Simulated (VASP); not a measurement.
# Pt (Fd-3m) in VASP: notebook, part 2 of 2

VASP 6.6.1.

### Step 4. Single point, PBE

This run uses another cell than the first one: it holds 1 atom, not 2.

File INCAR:

```
PREC     = Accurate       # precision mode
ENCUT    = 520            # plane-wave cutoff, eV
EDIFF    = 1E-6           # SCF threshold, eV
ISMEAR   = 0              # smearing method
SIGMA    = 0.1            # smearing width, eV
LREAL    = F              # projectors in reciprocal space
LASPH    = T              # aspherical terms in the spheres
NELM     = 100            # most SCF steps
ALGO     = Fast           # electronic algorithm
ISIF     = 2              # what is computed and relaxed
LWAVE    = F              # write WAVECAR
LCHARG   = T              # write CHGCAR
GGA      = PE             # functional
LELF     = T              # ELF
LVHAR    = T            
NBANDS   = 11             # bands
```

File KPOINTS:

```
Automatic mesh
0
Gamma
  8 8 8
```

File POSCAR:

```
Pt
1.0
   -1.3931646063      1.3931646063      2.1194967117
    1.3931646063     -1.3931646063      2.1194967117
    1.3931646063      1.3931646063     -2.1194967117
Pt
1
Direct
    0.0000000000      0.0000000000      0.0000000000
```

Potentials or basis: VASP PAW PBE potentials, release 64 (Pt).

Launch:

```console
> cat potpaw_PBE.64/Pt/POTCAR > POTCAR
> mpirun -np 1 vasp_std > vasp.out
```

OUTCAR:

```text
PREC = Accurate
   ENCUT = 520
   EDIFF = 1E-6
   ISMEAR = 0
   LREAL = F
   LASPH = T
   NELM = 100
   ISIF = 2
   GGA = PE

 ion  position               nearest neighbor table
   1  0.000  0.000  0.000-

  LATTYP: Found a body centered tetragonal cell.
 ALAT       =     2.7863292126
 C/A-ratio  =     1.5213541186

  Lattice vectors:

 A1 = (  -1.3931646063,   1.3931646063,   2.1194967117)
 A2 = (   1.3931646063,  -1.3931646063,   2.1194967117)
 A3 = (   1.3931646063,   1.3931646063,  -2.1194967117)

Analysis of symmetry for initial positions (statically):
=====================================================================
 Subroutine PRICEL returns:
 Original cell was already a primitive cell.

 Routine SETGRP: Setting up the symmetry group for a
 body centered tetragonal supercell.

 Subroutine GETGRP returns: Found 16 space group operations
 (whereof 16 operations were pure point group operations)
 out of a pool of 16 trial point group operations.

The static configuration has the point symmetry D_4h.

Analysis of symmetry for dynamics (positions and initial velocities):
[... 167 lines left out ...]
 k-point     1 :       0.0000    0.0000    0.0000
  band No.  band energies     occupation
      1       0.3961      2.00000
      2       5.8625      2.00000
      3       6.6470      2.00000
      4       6.6470      2.00000
      5       7.7360      2.00000
      6       8.6520      2.00000
      7      24.5942      0.00000
      8      27.9721      0.00000
      9      29.5108      0.00000
     10      29.5108      0.00000
     11      34.1285      0.00000
[... 309 lines left out ...]
 k-point    24 :       0.3750    0.1250    0.1250
  band No.  band energies     occupation
      1       4.3838      2.00000
      2       5.5207      2.00000
      3       6.7010      2.00000
      4       7.2212      2.00000
      5       9.5485      1.26198
      6      13.8268      0.00000
      7      14.8009      0.00000
      8      24.1715      0.00000
      9      24.7691      0.00000
     10      27.3467      0.00000
     11      34.3825      0.00000

 [... further k-points ...]

------------------------ aborting loop because EDIFF is reached ----------------------------------------

  FORCE on cell =-STRESS in cart. coord.  units (eV):
  Direction    XX          YY          ZZ          XY          YZ          ZX
  --------------------------------------------------------------------------------------
  -------------------------------------------------------------------------------------
  Total       -0.8069015     -0.8069015     -1.7307102      0.0000000      0.0000000      0.0000000
  in kB      -78.5657980    -78.5657980   -168.5145254      0.0000000      0.0000000      0.0000000
  external PRESSURE =    -108.5487072 kB  Pullay stress =       0.0000000 kB

 VOLUME and BASIS-vectors are now :
 -----------------------------------------------------------------------------
  energy-cutoff  :      520.00
  volume of cell :       16.45
      direct lattice vectors                 reciprocal lattice vectors
    -1.393164606  1.393164606  2.119496712     0.000000000  0.358895135  0.235905060
     1.393164606 -1.393164606  2.119496712     0.358895135  0.000000000  0.235905060
     1.393164606  1.393164606 -2.119496712     0.358895135  0.358895135  0.000000000

 POSITION                                       TOTAL-FORCE (eV/Angst)
 -----------------------------------------------------------------------------------
      0.00000      0.00000      0.00000         0.000000     -0.000000      0.000000
 -----------------------------------------------------------------------------------
    total drift:                               -0.000000      0.000000      0.000000

  FREE ENERGIE OF THE ION-ELECTRON SYSTEM (eV)
  ---------------------------------------------------
  free  energy   TOTEN  =        -6.0303207580 eV

  energy  without entropy=       -6.0174160100  energy(sigma->0) =       -6.02386838
```

OSZICAR:

```text
N       E                     dE             d eps       ncg     rms          rms(c)
DAV:   1     0.378241166407E+02    0.37824E+02   -0.52270E+03  1362   0.832E+02
DAV:   2    -0.587633941148E+01   -0.43700E+02   -0.41540E+02  1475   0.170E+02
DAV:   3    -0.642737998001E+01   -0.55104E+00   -0.54921E+00  1510   0.182E+01
DAV:   4    -0.642972031168E+01   -0.23403E-02   -0.23402E-02  1510   0.139E+00
DAV:   5    -0.642974051703E+01   -0.20205E-04   -0.20207E-04  1487   0.121E-01    0.996E+00
RMM:   6    -0.606410955436E+01    0.36563E+00   -0.40865E-01  1301   0.538E+00    0.526E+00
RMM:   7    -0.603326316581E+01    0.30846E-01   -0.65965E-02  1356   0.234E+00    0.239E+00
RMM:   8    -0.603200148516E+01    0.12617E-02   -0.13460E-02  1343   0.942E-01    0.913E-01
RMM:   9    -0.603032061345E+01    0.16809E-02   -0.25624E-03  1422   0.419E-01    0.997E-02
RMM:  10    -0.603032015302E+01    0.46043E-06   -0.22309E-04  1409   0.122E-01    0.240E-02
RMM:  11    -0.603032013796E+01    0.15057E-07   -0.15921E-05  1467   0.326E-02    0.743E-03
RMM:  12    -0.603032075800E+01   -0.62003E-06   -0.44857E-06  1341   0.167E-02
   1 F= -.60303208E+01 E0= -.60238684E+01  d E =-.129047E-01
```

Run time: 7.6 s. Hardware: 1 thread of Intel Xeon Platinum 8488C (Sapphire Rapids), shared host; peak memory 0.14 GiB.

Results:

```
Free energy            : -6.0303 eV
Pressure               : -10.9 GPa
Band gap on the k mesh : none (metal or under the smearing width)
```

Caveat: the k mesh is coarse (spacing up to 0.40 Å⁻¹), so the values aren't converged.

### Step 5. Single point, PBE

This run uses another cell than the first one: it holds 8 atoms, not 2.

File INCAR:

```
SYSTEM = Pt
  PREC = Accurate
  ENCUT = 520
  EDIFF = 1E-6
  ISMEAR = 0
  SIGMA = 0.1
  LREAL = .False.
  LASPH = .True.
  NELM = 100
  ALGO = Fast
  ISIF = 2
  LWAVE = .False.
  LCHARG = .True.
  GGA = PE
  LELF = .True.
  LVHAR = .True.
  NBANDS = 50
```

File KPOINTS:

```
regular mesh
0
Gamma
  4 4 4
  0 0 0
```

File POSCAR:

```
Pt
1.0
    4.9236037767     -3.4798820670      0.0000000000
    4.9236037767      3.4798820670      0.0000000000
   -2.0315147487      0.0000000000      4.1104493000
Pt
8
Direct
    0.8260000000      0.8260000000      0.1740000000
    0.1740000000      0.1740000000      0.8260000000
    0.2480000000      0.2480000000      0.1860000000
    0.7520000000      0.7520000000      0.8140000000
    0.7691000000      0.3029000000      0.1810000000
    0.6971000000      0.2309000000      0.8190000000
    0.2309000000      0.6971000000      0.8190000000
    0.3029000000      0.7691000000      0.1810000000
```

Launch:

```console
> cat potpaw_PBE.64/Pt/POTCAR > POTCAR
> mpirun -np 1 vasp_std > vasp.out
```

It took 81 s on 1 thread of Intel Xeon 6975P-C (Granite Rapids), shared host; peak memory 0.32 GiB.

Results (log left out):

- Free energy: 56.4683 eV
- Pressure: 166.8 GPa
- Largest force: 75.774 eV/Å
- Band gap on the k mesh: none (metal or under the smearing width)

Forces in eV/Å, atoms in the order of the input:
```
Pt   -1.367   0.000  75.373
Pt    1.367   0.000 -75.373
Pt    0.428   0.000  75.773
Pt   -0.428   0.000 -75.773
Pt   -1.440   1.050  74.258
Pt    1.440   1.050 -74.258
Pt    1.440  -1.050 -74.258
Pt   -1.440  -1.050  74.258
```

Stress tensor (GPa, compression positive):
```
  6.50   0.00  -5.23
  0.00   5.27   0.00
 -5.23   0.00 488.49
```

Levels at points of the mesh, in eV from the Fermi level:
| k point | band 36 | band 37 | band 38 | band 39 | band 40 | band 41 | band 42 | band 43 | band 44 | band 45 |
| --- | --- | --- | --- | --- | --- | --- | --- | --- | --- | --- |
| (0.00, 0.00, 0.00) | -0.95 | -0.72 | -0.69 | -0.27 | 0.08 | 0.09 | 0.35 | 0.60 | 0.86 | 0.87 |
| (0.50, 0.00, 0.00) | -0.93 | -0.71 | -0.57 | -0.13 | -0.02 | 0.25 | 0.38 | 0.43 | 0.44 | 1.30 |
| (0.50, 0.50, 0.00) | -1.49 | -0.83 | -0.82 | -0.80 | 0.07 | 0.10 | 0.51 | 0.68 | 0.72 | 2.54 |
| (0.00, 0.00, 0.50) | -1.31 | -0.94 | -0.91 | -0.80 | -0.77 | -0.59 | 0.89 | 0.95 | 0.98 | 1.20 |
| (0.50, 0.00, 0.50) | -1.67 | -1.53 | -1.51 | -0.66 | -0.39 | 0.45 | 0.70 | 1.09 | 1.25 | 1.36 |
| (0.50, 0.50, 0.50) | -1.59 | -1.42 | -1.41 | -0.63 | -0.63 | 0.11 | 0.23 | 0.66 | 0.66 | 2.12 |

Caveat: the k mesh is coarse (spacing up to 0.38 Å⁻¹), so the values aren't converged; the pressure on the cell as given is tens of GPa; forces of over 1 eV/Å show positions far from the minimum, so gaps and moduli don't describe the material at rest.

### Step 6. Summary

```tsv
task	cell	k mesh	cutoff (eV)	mesh quality	gap on the mesh (eV)	pressure (GPa)
single point	Fd-3m, 24.07 Å³/atom	16 × 16 × 16	520	not flagged	none	-0.4
relaxation of cell and atoms	relaxed	16 × 16 × 16	600	not flagged	none	0.0
single point	I4/mmm, 16.45 Å³/atom	8 × 8 × 8	520	coarse	none	-10.9
single point	C2/m, 17.61 Å³/atom	4 × 4 × 4	520	coarse	none	166.8
```

Alike in all rows: level PBE; potentials or basis VASP PAW PBE potentials, release 64 (Pt); no spin polarisation; smearing gaussian 0.1 eV.

Caveats: some runs use coarse meshes; the pressure on the cell as given is tens of GPa (some runs); forces of over 1 eV/Å show positions far from the minimum, so gaps and moduli don't describe the material at rest (some runs).

Absolute energies hang on the potentials; compare differences alone.
